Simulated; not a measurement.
An input:

```yaml
crystal:
  lattice:
    - [-1.9948339514, 1.9948339514, 1.9948339514]
    - [1.9948339514, -1.9948339514, 1.9948339514]
    - [1.9948339514, 1.9948339514, -1.9948339514]
  atoms:
    - { symbol: Bi, position: [0.0, 0.0, 0.0] }
hamiltonian:
  xc: lda
  pseudopotentials:
    kind: paw
    paw:
      Bi: "pseudopotentials/Bi.paw"
basis:
  ecutwfc: 420
  fft_grid_basis: typed
kpoints:
  mp_grid: { grid: [13, 13, 13], shift: [0, 0, 0] }
magnetization:
  spin_polarized: false
scf:
  occupations: { method: fermi_dirac, width: 0.1 }
  lower_state_search: "off"
output:
  stress: true
```

Output

```
Warning: the record states the generating functional pbe (its physics header spells it `PBE`), which answers neither for hamiltonian.xc's functional nor for the lda family's — results may be inconsistent (PPs are generated against a specific XC)
Engine: dft, aarch64-unknown-linux-gnu
Pseudopotentials: kind: paw
Pseudopotential: Bi, paw, valence charge 15, recommended cutoff 420 eV (normal) 
Functional definition: SPW92
  exchange = slater_x
  correlation = pw_c
Crystal: 1 atoms, lattice volume = 31.753 Å³
Basis set: ecut = 420 eV, 627 PW (Γ)
Bands: 12, of which v1, the nominal top of the filled ones, is band 8 counted from 1 (7 counted from 0)
Symmetry: 48 space group operations
Space group: Im-3m (ITA 229), of the structure as read, at distance tolerance 3.2e-5 Å
k-points: 84 of 2197
Non-local potential: Bi, projectors of the file, l = 0: 2, l = 1: 2, l = 2: 2, l = 3: 2
PAW form: soft (Blöchl's): semilocal exchange-correlation on the pseudo side does not see the compensation charge
PAW frozen core: Bi, regenerated for the run's functional, and the local potential with it (the file was generated under x = pbe(κ = 0.804, μ = 0.2195149727645171), c = pbe(β = 0.06672455060314922))
PAW one-centre angular grid: Bi, 590 points (default); XC on 64 Gauss nodes
Initial density: superposition of atomic densities (neutral atoms: chi_scale 0, normalization atom), corrected by the library's trained network
Initial wavefunctions: pseudopotential atomic-orbital guess
Functional: x = slater, c = lda
SCF iter   1: F=—  HF=-12085.745194 eV  |F-HF|=—  |Δ(HF+E_count)|=         —  Δρ=3.04e-3  dr2=1.51e-3  ethr=1.77e-3  ⟨swp⟩=5.4  Hψ=5768  notcnv=0
SCF iter   2: F=—  HF=-12085.744460 eV  |F-HF|=—  |Δ(HF+E_count)|=   7.34e-4  Δρ=1.89e-3  dr2=6.07e-4  ethr=1.01e-5  ⟨swp⟩=2.4  Hψ=2224  notcnv=0
SCF iter   3: F=—  HF=-12085.744342 eV  |F-HF|=—  |Δ(HF+E_count)|=   1.18e-4  Δρ=5.01e-4  dr2=6.76e-5  ethr=4.05e-6  ⟨swp⟩=2.0  Hψ=1496  notcnv=0
SCF iter   4: F=—  HF=-12085.744327 eV  |F-HF|=—  |Δ(HF+E_count)|=   1.49e-5  Δρ=2.41e-4  dr2=1.98e-5  ethr=4.51e-7  ⟨swp⟩=3.0  Hψ=1686  notcnv=0
SCF iter   5: F=—  HF=-12085.744319 eV  |F-HF|=—  |Δ(HF+E_count)|=   8.08e-6  Δρ=5.15e-5  dr2=9.29e-7  ethr=1.32e-7  ⟨swp⟩=2.8  Hψ=1769  notcnv=0
SCF iter   6: F=-12085.744319 eV  HF=-12085.744319 eV  |F-HF|=4.84e-8  |Δ(HF+E_count)|=   3.83e-7  Δρ=1.46e-5  dr2=4.90e-8  ethr=6.67e-10  ⟨swp⟩=3.9  Hψ=4238  notcnv=0
SCF 1 converged in 6 iterations: F = -12085.744319 eV  dr2 = 4.90e-8
SCF converged after 6 iterations
Free energy (F): -12085.744319 eV
Harris-Foulkes:  -12085.744319 eV  (|F-HF|=4.84e-8)
Internal energy: -12085.723443 eV  (E = F + TS)
E sigma→0 (E₀):  -12085.733881 eV
Entropy (-TS):   -0.020876 eV (-20.876 meV/atom)
Fermi energy:    11.033475 eV
--- Per-component energies (eV) ---
  E_band       = -90.694121
  E_kinetic    = 302.667783
  E_local      = -1418.931945  (includes V_loc(G=0)·N_el)
  E_nonlocal   = 563.666406
  E_hartree    = 447.784589
  E_xc         = -150.523918
  E_vxc        = -144.650495  (∫ρ·V_xc dr)
  E_paw        = -10352.710823  (= ΣΔE_a)
  E_vpaw       = -289.006027  (= ΣTr[D̂ρ^β])
  E_aug_tail   = -0.000532  (compensation charges beyond the density's cutoff)
  E_ewald      = -1477.670118
  E_core_change = -0.004885  (= ΣΔE_core)
  E_smearing   = -0.020876  (= −TS)
  E_closure    = -0.000000  (closes the sum)
  Σ components = -12085.744319   (vs F -12085.744319, Δ=0.00e0)
--- Stress (GPa, compression-positive) ---
       -4.137410      -0.000000       0.000000
        0.000000      -4.137410      -0.000000
        0.000000      -0.000000      -4.137410
  P = ⅓ Tr σ = -4.1374 GPa (-41.374 kbar)
```

Time and hardware: the run behind this took 1.6 s of wall time on 2 threads (processor not recorded). The program was a development build.
